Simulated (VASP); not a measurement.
# Al15SiO24 (a cell with a defect) (Corundum) in VASP: notebook, part 2 of 2

VASP 6.6.1. The steps go on from the part before.

### 3 Electric field gradients, r2SCAN

Input file POSCAR:

```
Al15SiO24
1.0
   -4.7605000000     -2.7484759565      4.3318666667
    4.7605000000     -2.7484759565      4.3318666667
    0.0000000000      5.4969519129      4.3318666667
Si Al O
1 15 24
Direct
    0.3486683601      0.3486683601      0.3486683601
    0.8518693583      0.8508253480      0.3538228729
    0.8508253480      0.3538228729      0.8518693583
    0.3538228729      0.8518693583      0.8508253480
    0.1438861930      0.1438861930      0.1438861930
    0.6496749502      0.6463989158      0.1481435016
    0.6463989158      0.1481435016      0.6496749502
    0.1481435016      0.6496749502      0.6463989158
    0.6481486505      0.6481486505      0.6481486505
    0.1454116177      0.1472806433      0.6503598172
    0.1472806433      0.6503598172      0.1454116177
    0.6503598172      0.1454116177      0.1472806433
    0.8517060811      0.8517060811      0.8517060811
    0.3542608496      0.3524571559      0.8541800969
    0.3524571559      0.8541800969      0.3542608496
    0.8541800969      0.3542608496      0.3524571559
    0.5961646013      0.4033350402      0.7511440566
    0.0972262665      0.9036523400      0.7503038181
    0.1053734503      0.4018693023      0.2525629398
    0.5953170189      0.9010850281      0.2502253602
    0.7511440566      0.5961646013      0.4033350402
    0.2525629398      0.1053734503      0.4018693023
    0.2502253602      0.5953170189      0.9010850281
    0.7503038181      0.0972262665      0.9036523400
    0.4033350402      0.7511440566      0.5961646013
    0.9010850281      0.2502253602      0.5953170189
    0.9036523400      0.7503038181      0.0972262665
    0.4018693023      0.2525629398      0.1053734503
    0.4028731511      0.5816572935      0.2540445674
    0.9008602562      0.0982680567      0.2529502575
    0.9043524456      0.5967992666      0.7483664077
    0.4019387682      0.0992246217      0.7533112734
    0.2540445674      0.4028731511      0.5816572935
    0.7483664077      0.9043524456      0.5967992666
    0.7533112734      0.4019387682      0.0992246217
    0.2529502575      0.9008602562      0.0982680567
    0.5816572935      0.2540445674      0.4028731511
    0.0992246217      0.7533112734      0.4019387682
    0.0982680567      0.2529502575      0.9008602562
    0.5967992666      0.7483664077      0.9043524456
```

Input file INCAR.step1:

```
PREC = Accurate
ENCUT = 520
ISMEAR = -1
SIGMA = 0.01
LREAL = Auto
LASPH = T
NELM = 80
NELECT = 192.0
NBANDS = 122
GGA = PE
ALGO = Normal
EDIFF = 1E-4
LWAVE = T
LCHARG = F
```

Input file INCAR.step2:

```
PREC = Accurate
ENCUT = 520
EDIFF = 1E-8
ISMEAR = -1
SIGMA = 0.01
LREAL = Auto
LASPH = T
NELM = 80
ALGO = Normal
ISIF = 2
LWAVE = F
LCHARG = F
METAGGA = R2SCAN
LMIXTAU = T
LEFG = T
NELECT = 192.0
NBANDS = 122
ISTART = 1
```

Input file KPOINTS:

```
Automatic mesh
0
Gamma
  3 3 3
```

Potentials or basis: VASP PAW PBE potentials, release 64 (Si, Al, O).

Command:

```
$ cat potpaw_PBE.64/Si/POTCAR potpaw_PBE.64/Al/POTCAR potpaw_PBE.64/O/POTCAR > POTCAR
$ cp INCAR.step1 INCAR
$ mpirun -np 1 vasp_std > vasp.out
$ cp INCAR.step2 INCAR
$ mpirun -np 1 vasp_std > vasp.out
```

OUTCAR:

```text
PREC = Accurate
   ENCUT = 520
   EDIFF = 1E-8
   ISMEAR = -1
   LREAL = Auto
   LASPH = T
   NELM = 80
   ISIF = 2
   METAGGA = R2SCAN
   NELECT = 192.0
   ISTART = 1

 ion  position               nearest neighbor table
   1  0.349  0.349  0.349-  33 1.77  37 1.77  29 1.77  28 1.88  19 1.88  22 1.88   5 2.66  10 2.81
                            11 2.81  12 2.81   7 3.24   8 3.24   6 3.24
   2  0.852  0.851  0.354-  34 1.85  38 1.86  30 1.87  21 1.96  27 1.98  20 1.98   6 2.65   9 2.78
                            12 2.78  11 2.79   8 3.20   5 3.20   7 3.23
   3  0.851  0.354  0.852-  31 1.85  35 1.86  39 1.87  17 1.96  24 1.98  26 1.98   7 2.65   9 2.78
                            10 2.78  12 2.79   6 3.20   5 3.20   8 3.23
   4  0.354  0.852  0.851-  40 1.85  32 1.86  36 1.87  25 1.96  18 1.98  23 1.98   8 2.65   9 2.78
                            11 2.78  10 2.79   7 3.20   5 3.20   6 3.23
   5  0.144  0.144  0.144-  39 1.85  36 1.85  30 1.85  22 2.00  19 2.00  28 2.00   1 2.66  14 2.80
[... 1082 lines left out ...]
----------------------------------------------------------------------
 ion       V_xx      V_yy      V_zz     asymmetry (V_yy - V_xx)/ V_zz
----------------------------------------------------------------------
   1      -3.437    -3.437     6.874       0.000
   2      -4.925    -0.912     5.837       0.688
   3      -4.925    -0.912     5.837       0.688
   4      -4.925    -0.912     5.837       0.688
   5      -5.294    -5.294    10.589       0.000
   6      -7.724    -0.755     8.479       0.822
[... 32 lines left out ...]
  39      28.706    10.966   -39.672       0.447
  40      27.690    10.148   -37.838       0.464
----------------------------------------------------------------------

           NMR quadrupolar parameters

 Cq : quadrupolar parameter    Cq=e*Q*V_zz/h
 eta: asymmetry parameters     (V_yy - V_xx)/ V_zz
 Q  : nuclear electric quadrupole moment in mb (millibarn)
----------------------------------------------------------------------
 ion       Cq(MHz)       eta       Q (mb)
----------------------------------------------------------------------
   1       0.017       0.000       1.000
   2       0.014       0.688       1.000
   3       0.014       0.688       1.000
   4       0.014       0.688       1.000
   5       0.026       0.000       1.000
   6       0.021       0.822       1.000
[... 32 lines left out ...]
  39      -0.096       0.447       1.000
  40      -0.091       0.464       1.000
----------------------------------------------------------------------
```

OUTCAR.step1:

```text
PREC = Accurate
   ENCUT = 520
   ISMEAR = -1
   LREAL = Auto
   LASPH = T
   NELM = 80
[... 1004 lines left out ...]
     -0.01560     -2.74789      6.25616         0.006303      0.010668      0.003009
[... 32 lines left out ...]
      0.73636      3.98667      5.42384         0.001726      0.001517      0.002282
      0.72154      1.27403      9.74461         0.005810      0.001560     -0.004239
 -----------------------------------------------------------------------------------
    total drift:                               -0.000000      0.000001      0.009491

  FREE ENERGIE OF THE ION-ELECTRON SYSTEM (eV)
  ---------------------------------------------------
  free  energy   TOTEN  =      -308.1248501622 eV

  energy  without entropy=     -308.1248501622  energy(sigma->0) =     -308.12485016
```

Run time: 21 min. Hardware: 1 thread of Intel Xeon Platinum 8488C (Sapphire Rapids), shared host; peak memory 0.5 GiB.

What came out:

```yaml
Free_energy: -394.1454 eV
Largest_force: 0.074 eV/Å
Band_gap_on_the_k_mesh: 6.89 eV, direct
```

Forces in eV/Å, atoms in the order of the input:
```
Si   0.000  0.000  0.030
Al   0.013  0.002 -0.047
Al  -0.005 -0.012 -0.047
Al  -0.008  0.010 -0.047
Al   0.000  0.000  0.024
Al  -0.007 -0.002  0.065
Al   0.002  0.008  0.065
Al   0.006 -0.005  0.065
Al   0.000  0.000  0.038
Al   0.005  0.005  0.047
Al   0.002 -0.007  0.047
Al  -0.007  0.002  0.047
Al   0.000  0.000 -0.054
Al   0.000  0.013 -0.042
Al   0.011 -0.006 -0.042
Al  -0.011 -0.007 -0.042
O   -0.030  0.002 -0.003
O   -0.027 -0.010  0.001
O   -0.032  0.002  0.032
O   -0.022  0.013 -0.006
O    0.013 -0.027 -0.003
O    0.015 -0.029  0.032
O    0.000 -0.025 -0.006
O    0.022 -0.018  0.001
O    0.017  0.025 -0.003
O    0.022  0.012 -0.006
O    0.004  0.028  0.001
O    0.018  0.027  0.032
O   -0.017  0.050 -0.053
O    0.031 -0.016 -0.005
O    0.031  0.008 -0.006
O    0.036 -0.022  0.003
O   -0.035 -0.039 -0.053
O   -0.022  0.022 -0.006
O    0.001  0.042  0.003
O   -0.002  0.035 -0.005
O    0.051 -0.010 -0.053
O   -0.037 -0.020  0.003
O   -0.029 -0.019 -0.005
O   -0.008 -0.031 -0.006
```

Electric field gradients, principal values (V/Å²):
```tsv
atom	Vxx	Vyy	Vzz
1 Si	-3.437	-3.437	6.874
2 Al	-0.912	-4.925	5.837
3 Al	-0.912	-4.925	5.837
4 Al	-0.912	-4.925	5.837
5 Al	-5.294	-5.294	10.589
6 Al	-0.755	-7.724	8.479
7 Al	-0.755	-7.724	8.479
8 Al	-0.755	-7.724	8.479
9 Al	-3.123	-3.123	6.245
10 Al	-1.506	-5.506	7.012
11 Al	-1.506	-5.506	7.012
12 Al	-1.506	-5.506	7.012
13 Al	-2.796	-2.796	5.593
14 Al	-5.941	-12.894	18.835
15 Al	-5.941	-12.894	18.835
16 Al	-5.941	-12.894	18.835
17 O	7.244	27.710	-34.954
18 O	8.598	26.305	-34.903
19 O	3.903	42.714	-46.617
20 O	7.320	33.354	-40.674
21 O	7.244	27.710	-34.954
22 O	3.903	42.714	-46.617
23 O	7.320	33.354	-40.674
24 O	8.598	26.305	-34.903
25 O	7.244	27.710	-34.954
26 O	7.320	33.354	-40.674
27 O	8.598	26.305	-34.903
28 O	3.903	42.714	-46.617
29 O	-7.283	-57.078	64.361
30 O	10.966	28.706	-39.672
31 O	10.148	27.690	-37.838
32 O	8.602	25.000	-33.602
33 O	-7.283	-57.078	64.361
34 O	10.148	27.690	-37.838
35 O	8.602	25.000	-33.602
36 O	10.966	28.706	-39.672
37 O	-7.283	-57.078	64.361
38 O	8.602	25.000	-33.602
39 O	10.966	28.706	-39.672
40 O	10.148	27.690	-37.838
```

Caveat: the cell carries a net charge on a neutralising background, which shifts energy and pressure; the cell is charged against a uniform background, so pressure and absolute levels hang on convention; the PAW data sets were made with another functional, which shifts forces and pressure a little.
